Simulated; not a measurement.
The cell below belongs to a search over invented structures; it isn't taken from experiment.

Input and command of a plane-wave DFT calculation:

```yaml
crystal:
  lattice:
    - [4.4851748164, 0.0, 0.0]
    - [0.0, 4.4851748164, 0.0]
    - [0.0, 0.0, 4.4851748164]
  atoms:
    - { symbol: Sm, position: [0.5, 0.5, 0.5] }
    - { symbol: Sm, position: [0.0, 0.0, 0.0] }
    - { symbol: C, position: [0.0, 0.5, 0.5] }
    - { symbol: C, position: [0.5, 0.0, 0.5] }
    - { symbol: C, position: [0.5, 0.5, 0.0] }
basis:
  ecutwfc: 690
kpoints:
  mp_grid: { grid: [8, 8, 8] }
hamiltonian:
  xc: pbe
  pseudopotentials:
    kind: paw
    paw: { Sm: "pseudopotentials/pbe/nc/lanthanide_3plus/Sm.nc.paw" }
scf:
  occupations: { method: gaussian, width: 0.1 }
output:
  forces: true
  stress: true
  eigenvalues: true
relax:
  adjacent_minimum: "off"
  f_tol: 0.01
  max_steps: 80
  cell: { stress_tol: 0.05 }
```

```bash
dft run input.yaml --threads 1 --pin off --max-ram 2560MiB --backend cpu --events-out ev --progress --plain --runs-dir out
```

Processor: Intel(R) Xeon(R) Processor @ 2.50GHz (Skylake/Cascade Lake), 1 thread, on a host shared with other jobs.

Q: How long does it run, and how much memory does it take?

A: About 91 s, peak memory 0.45 GiB. It solves 22 bands at 35 k points (after reduction by symmetry) with about 3695 plane waves (on the last cell), in 29 SCF iterations over 4 ionic steps.

With its 4f electrons in the core of a norm-conserving potential, the lanthanide is trivalent by construction, without f bands, f moments or other valences.
